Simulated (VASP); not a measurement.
# Sb (P4/mbm) in VASP: single point with PBE

Aim: the single point of Sb with PBE.

All numbers are computed with VASP 6.6.1; they aren't measurements. Logs are shortened: lines on timing, memory, paths and dates and some standing lists are left out, and cuts for length are marked.

### 1 Starting point

The structure is tetragonal, space group P4/mbm (No. 127). Conventional cell: a = 10.166 Å, b = 10.166 Å, c = 3.086 Å, α = 90.00°, β = 90.00°, γ = 90.00°. Around Sb (site symmetry m) lie 6 Sb at 3.07 to 3.26 Å. Sb (site symmetry mmm) is surrounded by 6 Sb at 3.09 to 3.14 Å.

The cell was built by a generator and needn't be a form met in nature.

### 2 Single point, PBE

INCAR

```
PREC     = Accurate       # precision mode
ENCUT    = 520            # plane-wave cutoff, eV
EDIFF    = 1E-6           # SCF threshold, eV
ISMEAR   = 0              # smearing method
SIGMA    = 0.1            # smearing width, eV
LREAL    = F              # projectors in reciprocal space
LASPH    = T              # aspherical terms in the spheres
NELM     = 100            # most SCF steps
ALGO     = Fast           # electronic algorithm
ISIF     = 2              # what is computed and relaxed
LWAVE    = F              # write WAVECAR
LCHARG   = F              # write CHGCAR
GGA      = PE             # functional
NBANDS   = 36             # bands
```

KPOINTS

```
regular mesh
0
Gamma
  4 4 12
```

POSCAR

```
Sb
1.0
   10.1659282486      0.0000000000      0.0000000000
    0.0000000000     10.1659282486      0.0000000000
    0.0000000000      0.0000000000      3.0855182552
Sb
10
Direct
    0.2002168366      0.9267097431      0.0000000000
    0.0732902569      0.2002168366      0.0000000000
    0.4267097431      0.7002168366      0.0000000000
    0.9267097431      0.7997831634      0.0000000000
    0.5732902569      0.2997831634      0.0000000000
    0.2997831634      0.4267097431      0.0000000000
    0.7002168366      0.5732902569      0.0000000000
    0.7997831634      0.0732902569      0.0000000000
    0.0000000000      0.5000000000      0.0000000000
    0.5000000000      0.0000000000      0.0000000000
```

Potentials or basis: VASP PAW PBE potentials, release 64 (Sb).

Command:

```bash
$ cat potpaw_PBE.64/Sb/POTCAR > POTCAR
$ mpirun -np 1 vasp_std > vasp.out
```

OUTCAR:

```text
PREC = Accurate
   ENCUT = 520
   EDIFF = 1E-6
   ISMEAR = 0
   LREAL = F
   LASPH = T
   NELM = 100
   ISIF = 2
   GGA = PE

 ion  position               nearest neighbor table
   1  0.200  0.927  0.000-   2 3.07   4 3.07  10 3.14   3 3.26
   2  0.073  0.200  0.000-   1 3.07   8 3.07   9 3.14   6 3.26
   3  0.427  0.700  0.000-   6 3.07   7 3.07  10 3.14   1 3.26
   4  0.927  0.800  0.000-   1 3.07   8 3.07   9 3.14   7 3.26
   5  0.573  0.300  0.000-   6 3.07   7 3.07  10 3.14   8 3.26
   6  0.300  0.427  0.000-   3 3.07   5 3.07   9 3.14   2 3.26
   7  0.700  0.573  0.000-   3 3.07   5 3.07   9 3.14   4 3.26
   8  0.800  0.073  0.000-   2 3.07   4 3.07  10 3.14   5 3.26
   9  0.000  0.500  0.000-   2 3.14   4 3.14   6 3.14   7 3.14
  10  0.500  0.000  0.000-   1 3.14   3 3.14   5 3.14   8 3.14

  LATTYP: Found a simple tetragonal cell.
 ALAT       =    10.1659282486
 C/A-ratio  =     0.3035156436

  Lattice vectors:

 A1 = (  10.1659282486,   0.0000000000,   0.0000000000)
 A2 = (   0.0000000000,  10.1659282486,   0.0000000000)
 A3 = (   0.0000000000,   0.0000000000,   3.0855182552)

Analysis of symmetry for initial positions (statically):
=====================================================================
 Subroutine PRICEL returns:
 Original cell was already a primitive cell.

 Routine SETGRP: Setting up the symmetry group for a
 simple tetragonal supercell.

 Subroutine GETGRP returns: Found 16 space group operations
 (whereof  8 operations were pure point group operations)
 out of a pool of 16 trial point group operations.

The static configuration has the point symmetry C_4h.
 The point group associated with its full space group is D_4h.

Analysis of symmetry for dynamics (positions and initial velocities):
=====================================================================
 Subroutine PRICEL returns:
 Original cell was already a primitive cell.

 Routine SETGRP: Setting up the symmetry group for a
 simple tetragonal supercell.

 Subroutine GETGRP returns: Found 16 space group operations
 (whereof  8 operations were pure point group operations)
 out of a pool of 16 trial point group operations.

The dynamic configuration has the point symmetry C_4h.
 The point group associated with its full space group is D_4h.

 Subroutine INISYM returns: Found 16 space group operations
 (whereof  8 operations are pure point group operations),
 and found     1 'primitive' translations

----------------------------------------------------------------------------------------

                                     Primitive cell

  volume of cell :     318.8763

  direct lattice vectors                    reciprocal lattice vectors
    10.165928249  0.000000000  0.000000000     0.098367800  0.000000000  0.000000000
     0.000000000 10.165928249  0.000000000     0.000000000  0.098367800  0.000000000
     0.000000000  0.000000000  3.085518255     0.000000000  0.000000000  0.324094663

  length of vectors
    10.165928249 10.165928249  3.085518255     0.098367800  0.098367800  0.324094663

  position of ions in fractional coordinates (direct lattice)
     0.200216837  0.926709743  0.000000000
     0.073290257  0.200216837  0.000000000
     0.426709743  0.700216837  0.000000000
     0.926709743  0.799783163  0.000000000
     0.573290257  0.299783163  0.000000000
     0.299783163  0.426709743  0.000000000
     0.700216837  0.573290257  0.000000000
     0.799783163  0.073290257  0.000000000
     0.000000000  0.500000000  0.000000000
     0.500000000  0.000000000  0.000000000

  ion indices of the primitive-cell ions
   primitive index   ion index
                 1           1
                 2           2
                 3           3
                 4           4
                 5           5
                 6           6
                 7           7
                 8           8
                 9           9
                10          10

----------------------------------------------------------------------------------------

 KPOINTS: regular mesh

Automatic generation of k-mesh.
 Grid dimensions read from file:
 generate k-points for:    4    4   12

 Generating k-lattice:

  Cartesian coordinates                     Fractional coordinates (reciprocal lattice)
     0.024591950  0.000000000  0.000000000     0.250000000  0.000000000  0.000000000
     0.000000000  0.024591950  0.000000000     0.000000000  0.250000000  0.000000000
     0.000000000  0.000000000  0.027007889     0.000000000  0.000000000  0.083333333

  Length of vectors
     0.024591950  0.024591950  0.027007889

  Shift w.r.t. Gamma in fractional coordinates (k-lattice)
     0.000000000  0.000000000  0.000000000

 Subroutine IBZKPT returns following result:
 ===========================================

 Found     42 irreducible k-points:

 Following reciprocal coordinates:
            Coordinates               Weight
  0.000000  0.000000  0.000000      1.000000
  0.250000  0.000000  0.000000      4.000000
  0.500000  0.000000  0.000000      2.000000
  0.250000  0.250000  0.000000      4.000000
  0.500000  0.250000  0.000000      4.000000
  0.500000  0.500000  0.000000      1.000000
[... 16 lines left out ...]
  0.500000  0.250000  0.250000      8.000000
  0.500000  0.500000  0.250000      2.000000
 [... further k-points ...]
   k-points           NKPTS =     42   k-points in BZ     NKDIM =     42   number of bands    NBANDS=     36
   number of dos      NEDOS =    301   number of ions     NIONS =     10
   total plane-waves  NPLWV = 153600
   dimension x,y,z NGX =    80 NGY =   80 NGZ =   24
   dimension x,y,z NGXF=   160 NGYF=  160 NGZF=   48
   ions per type =              10
   NGX,Y,Z   is equivalent  to a cutoff of  13.08, 13.08, 12.93 a.u.
   NGXF,Y,Z  is equivalent  to a cutoff of  26.17, 26.17, 25.86 a.u.
 SYSTEM =  unknown system
   PREC   = accura    normal or accurate (medium, high low for compatibility)
   ISTART =      0    job   : 0-new  1-cont  2-samecut
   ICHARG =      2    charge: 1-file 2-atom 10-const
   ISPIN  =      1    spin polarized calculation?
   LNONCOLLINEAR =      F non collinear calculations
   LSORBIT =      F    spin-orbit coupling
   LASPH  =      T    aspherical Exc in radial PAW
   ENCUT  =  520.0 eV  38.22 Ry    6.18 a.u.  18.90 18.90  5.74*2*pi/ulx,y,z
   NELM   =    100;   NELMIN=  2; NELMDL= -5     # of ELM steps
   EDIFF  = 0.1E-05   stopping-criterion for ELM
   LREAL  =      F    real-space projection
   EDIFFG = 0.1E-04   stopping-criterion for IOM
   NSW    =      0    number of steps for IOM
   IBRION =     -1    ionic relax: 0-MD 1-quasi-New 2-CG
   NFREE  =      0    steps in history (QN), initial steepest desc. (CG)
   ISIF   =      2    stress and relaxation
   ISYM   =      2    0-nonsym 1-usesym 2-fastsym
   POTIM  = 0.5000    time-step for ionic-motion
   TEBEG  =    0.0;   TEEND  =   0.0 temperature during run
   PSTRESS=    0.0 pullay stress
   NELECT =      50.0000    total number of electrons
   NUPDOWN=      -1.0000    fix difference up-down
   EMIN   =  10.00;   EMAX   =-10.00  energy-range for DOS
   EFERMI =   0.00;   METHOD = LEGACY
   ISMEAR =     0;   SIGMA  =   0.10  broadening in eV -4-tet -1-fermi 0-gaus
   EFERMI_NEDOS =   21; number of points for ismear=-14 and -15
   IALGO  =     68    algorithm
   IMIX   =      4    mixing-type and parameters
     AMIX     =   0.40;   BMIX     =  1.00
     AMIX_MAG =   1.60;   BMIX_MAG =  1.00
  volume/ion in A,a.u.               =      31.89       215.19
  Fermi-wavevector in a.u.,A,eV,Ry     =   0.882790  1.668231 10.603269  0.779318
  Thomas-Fermi vector in A             =   2.003469
   LORBIT       =      0    0 simple, 1 ext, 2 COOP (PROOUT), +10 PAW based schemes
   GGA     = PE    functional components
   LHFCALC =     F    Hartree Fock is set to
   AEXX    =    0.0000 exact exchange contribution
   IVDW    =     0    specifies the selected vdW correction
   LEPSILON=     F    determine dielectric tensor
   LRPA    =     F    only Hartree local field effects (RPA)
 non-spin polarized calculation
 RMM-DIIS sequential band-by-band and
 Gauss-broadening in eV      SIGMA  =   0.10
  energy-cutoff  :      520.00
  volume of cell :      318.88
 maximum number of plane-waves:      8638
 NGX is ok and might be reduce to    80
   NGX = 37   NGY = 37   NGZ = 11

 number of electron      49.9999996 magnetization

 Free energy of the ion-electron system (eV)
  ---------------------------------------------------
  ext. energy  EPLUGINS =         0.00000000
  ---------------------------------------------------
  free energy    TOTEN  =       -40.31977382 eV

  energy without entropy =      -40.29498338  energy(sigma->0) =      -40.30737860

 E-fermi :   6.3338     XC(G=0):  -9.2523

 val. band max:        6.3278319027   @ k =   0.5000   0.0000   0.3333
 cond. band min:       6.3448575467   @ k =   0.5000   0.0000   0.1667
 fundamental gap:      0.0170256440
 Fermi energy:         6.3338195186

 k-point     1 :       0.0000    0.0000    0.0000
  band No.  band energies     occupation
      1      -5.8472      2.00000
      2      -4.8764      2.00000
      3      -4.7967      2.00000
      4      -4.4798      2.00000
      5      -4.4798      2.00000
      6      -3.5133      2.00000
[... 28 lines left out ...]
     35      11.2014      0.00000
     36      11.2021      0.00000

 k-point     2 :       0.2500    0.0000    0.0000
  band No.  band energies     occupation
      1      -5.7691      2.00000
      2      -5.1780      2.00000
      3      -4.7701      2.00000
      4      -4.5054      2.00000
      5      -4.1779      2.00000
      6      -3.8565      2.00000
[... 28 lines left out ...]
     35      11.2067      0.00000
     36      11.2809      0.00000
[... 817 lines left out ...]
     35       8.2799      0.00000
     36       8.2799      0.00000

 k-point    24 :       0.5000    0.5000    0.2500
  band No.  band energies     occupation
      1      -4.3916      2.00000
      2      -4.3916      2.00000
      3      -4.2912      2.00000
      4      -4.2912      2.00000
      5      -2.5149      2.00000
      6      -2.5149      2.00000
[... 28 lines left out ...]
     35       8.9129      0.00000
     36       8.9150      0.00000

 [... further k-points ...]

------------------------ aborting loop because EDIFF is reached ----------------------------------------

  FORCE on cell =-STRESS in cart. coord.  units (eV):
  Direction    XX          YY          ZZ          XY          YZ          ZX
  --------------------------------------------------------------------------------------
  -------------------------------------------------------------------------------------
  Total       -0.0664390     -0.0664390      0.0070119      0.0000000      0.0000000      0.0000000
  in kB       -0.3338193     -0.3338193      0.0352311      0.0000000      0.0000000      0.0000000
  external PRESSURE =      -0.2108025 kB  Pullay stress =       0.0000000 kB

 VOLUME and BASIS-vectors are now :
 -----------------------------------------------------------------------------
  energy-cutoff  :      520.00
  volume of cell :      318.88
      direct lattice vectors                 reciprocal lattice vectors
    10.165928249  0.000000000  0.000000000     0.098367800  0.000000000  0.000000000
     0.000000000 10.165928249  0.000000000     0.000000000  0.098367800  0.000000000
     0.000000000  0.000000000  3.085518255     0.000000000  0.000000000  0.324094663

 POSITION                                       TOTAL-FORCE (eV/Angst)
 -----------------------------------------------------------------------------------
      2.03539      9.42086      0.00000         0.017482     -0.011731     -0.000000
      0.74506      2.03539      0.00000         0.011731      0.017482      0.000000
      4.33790      7.11835      0.00000        -0.011731      0.017482     -0.000000
      9.42086      8.13054      0.00000        -0.011731     -0.017482      0.000000
      5.82803      3.04757      0.00000         0.011731     -0.017482      0.000000
      3.04757      4.33790      0.00000        -0.017482     -0.011731      0.000000
      7.11835      5.82803      0.00000         0.017482      0.011731     -0.000000
      8.13054      0.74506      0.00000        -0.017482      0.011731      0.000000
      0.00000      5.08296      0.00000         0.000000      0.000000     -0.000000
      5.08296      0.00000      0.00000         0.000000      0.000000     -0.000000
 -----------------------------------------------------------------------------------
    total drift:                                0.000000      0.000000     -0.000000

  FREE ENERGIE OF THE ION-ELECTRON SYSTEM (eV)
  ---------------------------------------------------
  free  energy   TOTEN  =       -40.3197738221 eV

  energy  without entropy=      -40.2949833828  energy(sigma->0) =      -40.30737860
```

Run time: 8.3 min. Hardware: 1 thread of Intel Xeon Platinum 8175M at 2.50GHz (Skylake/Cascade Lake), shared host; peak memory 0.59 GiB.

Results:

```yaml
Free_energy: -40.3198 eV
Pressure: 0.0 GPa
Largest_force: 0.021 eV/Å
Band_gap_on_the_k_mesh: none (metal or under the smearing width)
```

Forces on the atoms (eV/Å):
```
Sb   0.017 -0.012  0.000
Sb   0.012  0.017  0.000
Sb  -0.012  0.017  0.000
Sb  -0.012 -0.017  0.000
Sb   0.012 -0.017  0.000
Sb  -0.017 -0.012  0.000
Sb   0.017  0.012  0.000
Sb  -0.017  0.012  0.000
Sb   0.000  0.000  0.000
Sb   0.000  0.000  0.000
```
